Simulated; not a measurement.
# Energy ranking of Sr4Ta2O structures

The calculation used an electronic-structure code, DFT PBE, scalar-relativistic, plane waves, PAW. All cells share a 420 eV cutoff and Γ-centred k meshes spaced at most about 0.3 Å⁻¹ (about 0.25 or finer for metals, 2π included). No spin polarisation.

Energies over the elements count from the elements' standard structures at the same level (O₂ as a molecule), with no fitted energy shifts.

Temperature and zero-point effects are left out. The comparison covers the computed candidates alone. These runs have no spin–orbit coupling, which can matter for Ta.

Invented guesses were relaxed alike, and ends that match in structure were merged. ΔE counts from the first row. Coordination counts Sr or Ta atoms around O (for each partner element, those within 1.25 times its shortest distance or 1.15 times the sum of covalent radii, where it is the nearest in units of that sum or under 1.3; a plus sign parts groups by distance over the sum of covalent radii). The ends were matched against large subsets of the Crystallography Open Database and the Materials Project, so a missing match doesn't prove that a structure is unreported.

```
#                         reached from  type and space group  atoms  Å³/atom  coordination  ΔE (meV/atom)  gap on mesh (eV)  in databases
1  a cell proposed by chemical analogy      P4/nmm (No. 129)     14     32.2         O 1+4              0              0.00      no match
2  a cell proposed by chemical analogy      P4/nmm (No. 129)     14     30.0           O 6             42              0.00      no match
3  a cell proposed by chemical analogy         P4mm (No. 99)      7     32.3         O 1+4             93              0.00      no match
```

The lowest: Space group P4/nmm (No. 129), tetragonal, a = 3.628 Å, c = 34.239 Å. Around Sr on its first site lie 4 Sr at 3.63 Å and 8 Sr at 4.29–4.30 Å; Sr on its second site has 4 Sr at 3.63 Å and 8 Sr at 4.28–4.30 Å; Sr on its third site has 4 O at 2.61 Å, 4 Ta at 3.56 Å, 4 Sr at 3.63 Å and 1 Ta at 3.80 Å; Ta on its first site has 1 O at 1.97 Å, 5 Ta at 2.89–2.97 Å, 4 Sr at 3.56 Å and 4 Ta at 3.63 Å; around O lie 1 Ta at 1.97 Å and 4 Sr at 2.61 Å; 2 more sites not described. Its energy over the elements is −0.54 eV/atom. It lies below the elements, which doesn't yet make it stable against other compounds or structures. An observed structure of this formula, if there is one, may be missing.

```
Sr Ta O
1.0
     3.62789    0.00000    0.00000
     0.00000    3.62789    0.00000
     0.00000    0.00000   34.23909
Sr Ta O
8 4 2
Cartesian
  0.0000 1.8139 22.2862
  1.8139 0.0000 18.8340
  0.0000 1.8139 29.6199
  1.8139 0.0000 25.7232
  1.8139 0.0000 4.6192
  0.0000 1.8139 8.5159
  1.8139 0.0000 11.9529
  0.0000 1.8139 15.4051
  1.8139 0.0000 32.0934
  0.0000 1.8139 2.1457
  0.0000 1.8139 33.4155
  1.8139 0.0000 0.8236
  1.8139 0.0000 30.1190
  0.0000 1.8139 4.1201
```

The second: Space group P4/nmm (No. 129), tetragonal, a = 3.726 Å, c = 30.234 Å. Around Sr on its first site lie 1 O at 2.82 Å, 8 Sr at 3.73–3.88 Å and 4 Sr at 4.22 Å; around Sr on its second site lie 5 O at 2.54–2.63 Å and 12 Sr at 3.64–3.88 Å; Ta on its first site has 5 Ta at 2.74–2.86 Å, 4 Ta at 3.10 Å, 1 Sr at 3.44 Å and 4 Ta at 3.73 Å; O is surrounded by 5 Sr at 2.54–2.63 Å and 1 Sr at 2.82 Å; 3 more sites not described. Counting Sr or Ta atoms around O, the first has O 1+4 and the second has O 6. Cells relaxed within their symmetry can be saddle points.

Space group P4/nmm:1 (No. 129). a = 3.726 Å, b = 3.726 Å, c = 30.234 Å, α = 90.00°, β = 90.00°, γ = 90.00°
| atom | site | symmetry | x | y | z |
| --- | --- | --- | --- | --- | --- |
| Sr | 2c | 4mm | 0.5000 | 0.0000 | 0.3642 |
| Sr | 2c | 4mm | 0.0000 | 0.5000 | 0.4584 |
| Sr | 2c | 4mm | 0.0000 | 0.5000 | 0.8595 |
| Sr | 2c | 4mm | 0.0000 | 0.5000 | 0.2551 |
| Ta | 2c | 4mm | 0.0000 | 0.5000 | 0.9731 |
| Ta | 2c | 4mm | 0.5000 | 0.0000 | 0.9362 |
| O | 2c | 4mm | 0.5000 | 0.0000 | 0.4576 |

Some candidate types were left out of the draw beforehand, so a known form may be missing.
